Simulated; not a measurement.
Here is an unrelaxed guess for Na3Nb2O.

Space group Cmmm (No. 65). a = 5.407 Å, b = 9.080 Å, c = 4.195 Å, α = 90.00°, β = 90.00°, γ = 90.00°
```json
{"atom": "Na", "site": "4i", "symmetry": "m2m", "x": "0.5000", "y": "0.8389", "z": "0.0000"}
{"atom": "Na", "site": "2c", "symmetry": "mmm", "x": "0.5000", "y": "0.0000", "z": "0.5000"}
{"atom": "Nb", "site": "4f", "symmetry": "..2/m", "x": "0.2500", "y": "0.7500", "z": "0.5000"}
{"atom": "O", "site": "2a", "symmetry": "mmm", "x": "0.0000", "y": "0.0000", "z": "0.0000"}
```

Computed with DFT PBE, scalar-relativistic, plane waves, PAW. Plane waves to 420 eV, a k mesh through Γ of 4×4×4 on the computed 6-atom cell and Gaussian smearing (0.10 eV); collinear spin from starting moments 0.0 0.0 0.0 0.0 0.0 0.0 μB.

Energies over the elements count from the elements' standard structures at the same level (O₂ as a molecule), with no fitted energy shifts.

Q: What does a single point on this coarse mesh give?

A: The pressure is 17.6 GPa (the mean over three directions, positive in compression), the largest force is 0.90 eV/Å, and the energy is +2.00 eV/atom against the elements. The shortest distance is 2.56 Å.

Q: Is it a good guess?

A: A poor one: relaxing gains about 1.1 eV/atom (the start's value is from the coarse mesh, so the gain is rough) in 22 ionic steps and ends at +0.92 eV/atom on the finer mesh. The symmetry stays Cmmm (No. 65). The volume per atom grows by 59.5 %, from 17.2 to 27.4 Å³. The shortest distance goes from 2.56 Å (Na–Na) to 2.24 Å (Nb–Nb). Conventional cell: a = 4.477 Å, b = 12.934 Å, c = 5.673 Å. Na on a site of symmetry m2m has 2 O at 2.66 Å, 1 Na at 2.88 Å, 2 Na at 3.18 Å and 4 Nb at 3.54 Å; around Nb lie 2 Nb at 2.24 Å and 6 Na at 3.42–3.54 Å; around O lie 4 Na at 2.66 Å and 4 Na at 3.61 Å; 1 more site not described.

The last run used a 10×10×8 mesh (in the run's order of axes) for its 6-atom cell and Gaussian smearing of 0.10 eV. The cell is a metal run without spin; a magnetic state may lie lower. The relaxation can't lower the symmetry of the start, and the grade says only how near the guess is to its own end. Symmetry constrained the relaxation, so the result can be a saddle point. Another cell of Na3Nb2O relaxed alike, in Cmmm, lies 0.77 eV/atom lower, so this cell isn't the stable form at this level.

Wall time of the runs with 6 atoms in the input, where recorded: PBE single point, 25 s; PBE cell relaxation (3 runs), 3.7 to 4.6 min each. They ran on one thread of Intel Xeon Platinum 8259CL (Skylake/Cascade Lake). Launch command: `dft run input.yaml --threads 1 --pin off --max-ram 2560MiB --backend cpu --events-out ev --progress --plain --runs-dir out`. This isn't a like-for-like benchmark. The hosts were shared, and the program was a development build.
